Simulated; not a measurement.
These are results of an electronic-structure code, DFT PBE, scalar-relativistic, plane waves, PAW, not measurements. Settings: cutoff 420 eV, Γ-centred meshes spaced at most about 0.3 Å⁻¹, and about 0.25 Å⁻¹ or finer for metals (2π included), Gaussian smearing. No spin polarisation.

These are static total energies at zero pressure.

Compare these two cells of MgCd3Te2, each relaxed at this level.

A.

```
CELL_PARAMETERS angstrom
7.38804 0.00000 0.00000
-3.69402 6.39823 0.00000
0.00000 0.00000 4.29193
ATOMIC_POSITIONS crystal
Mg 0.00000 0.00000 0.00000
Cd 0.00000 0.50000 0.00000
Cd 0.50000 0.00000 0.00000
Cd 0.50000 0.50000 0.00000
Te 0.66667 0.33333 0.50000
Te 0.33333 0.66667 0.50000
```

B.

```
CELL_PARAMETERS angstrom
2.74952 1.58744 6.24679
-2.74952 1.58744 6.24679
0.00000 -3.17487 6.24679
ATOMIC_POSITIONS crystal
Mg 0.00000 0.00000 0.00000
Cd 0.66921 0.66921 0.66921
Cd 0.33079 0.33079 0.33079
Cd 0.50000 0.50000 0.50000
Te 0.83579 0.83579 0.83579
Te 0.16421 0.16421 0.16421
```

Question: Which form is favoured at zero pressure, and by what margin per atom?

Answer: B is lower, by 75 meV/atom. A has space group P6/mmm (No. 191), 33.8 Å³/atom and no gap on its mesh; B has space group R-3m (No. 166), 27.3 Å³/atom and no gap. Counting Te atoms around Cd and Mg (those within 1.25 times the shortest such distance or 1.15 times the sum of covalent radii, 1.27 where that leaves under three; the shortest distance is added where it exceeds 1.18 times the sum of covalent radii; a slash parts the counts of unlike sites), A has Mg 12 from 4.8 Å, Cd 4 and B has Mg 2, Cd 1/6. The denser one is the lower, and pressure would at first widen the difference. Both come from invented guesses. The lowest form computed isn't among them: it has space group R-3m (No. 166), 28.3 Å³/atom and lies 62 meV/atom below the best shown.

Spin–orbit coupling, which can matter for Te, is left out. Cells relaxed within their symmetry can be saddle points. Some candidate types were left out of the draw beforehand, so a known form may be missing.
